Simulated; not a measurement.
input.yaml

```yaml
crystal:
  lattice:
    - [1.5522956015, 0.8962182834, 7.5681729408]
    - [-1.5522956015, 0.8962182834, 7.5681729408]
    - [0.0, -1.7924365668, 7.5681729408]
  atoms:
    - { symbol: Li, position: [0.0, 0.0, 1.0] }
    - { symbol: Li, position: [0.2222671044, 0.2222671044, 0.2222671044] }
    - { symbol: Li, position: [0.7777328956, 0.7777328956, 0.7777328956] }
hamiltonian:
  xc: rpbe
  pseudopotentials:
    kind: paw
    paw:
      Li: "pseudopotentials/Li.paw"
basis:
  ecutwfc: 420
  fft_grid_basis: typed
kpoints:
  mp_grid: { grid: [15, 15, 15], shift: [0, 0, 0] }
magnetization:
  spin_polarized: false
scf:
  occupations: { method: fermi_dirac, width: 0.1 }
output:
  write_density: true
  write_potential: true
  elf: true
  volumetric_format: npy
```

Output

```
Engine: dft, aarch64-unknown-linux-gnu
Pseudopotentials: kind: paw
Pseudopotential: Li, paw, valence charge 3, recommended cutoff 420 eV (normal) 
Functional definition: RPBE
  parameter kappa = 0.804
  parameter beta = 0.06672455060314922
  exchange = rpbe_x(kappa = kappa, mu = beta*pi^2/3)
  correlation = pbe_c(beta = beta)
Crystal: 3 atoms, lattice volume = 63.173 Å³
Basis set: ecut = 420 eV, 1219 PW (Γ)
Bands: 9, of which v1, the nominal top of the filled ones, is band 5 counted from 1 (4 counted from 0)
Symmetry: 12 space group operations
Space group: R-3m (ITA 166), of the structure as read, at distance tolerance 4.0e-5 Å
k-points: 344 of 3375
Non-local potential: Li, projectors of the file, l = 0: 3, l = 1: 2, l = 2: 1
PAW form: soft (Blöchl's): semilocal exchange-correlation on the pseudo side does not see the compensation charge
PAW one-centre angular grid: Li, 110 points (default); XC on 64 Gauss nodes
Initial density: superposition of atomic densities (neutral atoms: chi_scale 0, normalization atom), corrected by the library's trained network
Initial wavefunctions: pseudopotential atomic-orbital guess
Functional: x = rpbe, c = pbe(β = 0.06672455060314922)
SCF iter   1: F=—  HF=-616.345888 eV  |F-HF|=—  |Δ(HF+E_count)|=         —  Δρ=1.20e-3  dr2=2.85e-4  ethr=1.77e-3  ⟨swp⟩=4.1  Hψ=18252  notcnv=0
SCF iter   2: F=—  HF=-616.344969 eV  |F-HF|=—  |Δ(HF+E_count)|=   9.19e-4  Δρ=5.49e-4  dr2=7.27e-5  ethr=3.16e-6  ⟨swp⟩=2.0  Hψ=7066  notcnv=0
SCF iter   3: F=—  HF=-616.344852 eV  |F-HF|=—  |Δ(HF+E_count)|=   1.17e-4  Δρ=7.03e-5  dr2=8.05e-6  ethr=8.08e-7  ⟨swp⟩=2.4  Hψ=4504  notcnv=0
SCF iter   4: F=—  HF=-616.344859 eV  |F-HF|=—  |Δ(HF+E_count)|=   7.03e-6  Δρ=7.30e-5  dr2=4.03e-5  ethr=8.94e-8  ⟨swp⟩=1.5  Hψ=3318  notcnv=0  recentre
iter 5 did not close the SCF: its close was put off for the readings that it lacked (scf_convergence_deferred on its scf_iter line)
SCF iter   5: F=-616.344852 eV  HF=-616.344852 eV  |F-HF|=3.53e-9  |Δ(HF+E_count)|=   6.38e-6  Δρ=2.63e-6  dr2=3.98e-9  ethr=8.94e-8  ⟨swp⟩=1.2  Hψ=3175  notcnv=0
SCF iter   6: F=-616.344852 eV  HF=-616.344852 eV  |F-HF|=5.75e-11  |Δ(HF+E_count)|=   1.12e-9  Δρ=6.00e-7  dr2=2.04e-10  ethr=4.42e-11  ⟨swp⟩=1.0  Hψ=9226  notcnv=0
SCF 1 converged in 6 iterations: F = -616.344852 eV  dr2 = 2.04e-10
SCF converged after 6 iterations
Free energy (F): -616.344852 eV
Harris-Foulkes:  -616.344852 eV  (|F-HF|=5.75e-11)
Internal energy: -616.294686 eV  (E = F + TS)
E sigma→0 (E₀):  -616.319769 eV
Entropy (-TS):   -0.050166 eV (-16.722 meV/atom)
Fermi energy:    0.962398 eV
--- Per-component energies (eV) ---
  E_band       = -275.839708
  E_kinetic    = 63.271154
  E_local      = -400.233700  (includes V_loc(G=0)·N_el)
  E_nonlocal   = -99.887930
  E_hartree    = 119.008937
  E_xc         = -30.346401
  E_vxc        = -38.755972  (∫ρ·V_xc dr)
  E_paw        = -64.789098  (= ΣΔE_a)
  E_vpaw       = -38.251222  (= ΣTr[D̂ρ^β])
  E_aug_tail   = 0.000031  (compensation charges beyond the density's cutoff)
  E_ewald      = -203.317679
  E_smearing   = -0.050166  (= −TS)
  E_closure    = 0.000000  (closes the sum)
  Σ components = -616.344852   (vs F -616.344852, Δ=0.00e0)
--- Band table (eV; the first three rows and the last of 344) ---
  k-point 0: bands = ["-45.7873", "-45.7762", "-45.7755", "-2.5733", "-0.6104", "-0.6095", "6.5624", "6.5694", "13.5203"]
  k-point 1: bands = ["-45.7867", "-45.7759", "-45.7750", "-2.5022", "-0.6193", "-0.4503", "6.4219", "6.7970", "12.6089"]
  k-point 2: bands = ["-45.7851", "-45.7752", "-45.7739", "-2.2890", "-0.4811", "-0.1395", "6.3486", "7.1116", "11.0056"]
  k-point 343: bands = ["-45.7833", "-45.7827", "-45.7717", "-2.0274", "-1.9831", "1.0914", "3.8232", "11.2439", "11.4522"]
```

The run behind this (3 atoms in its input) took 9 s (wall time) on 2 threads (processor not recorded). The program was a development build.
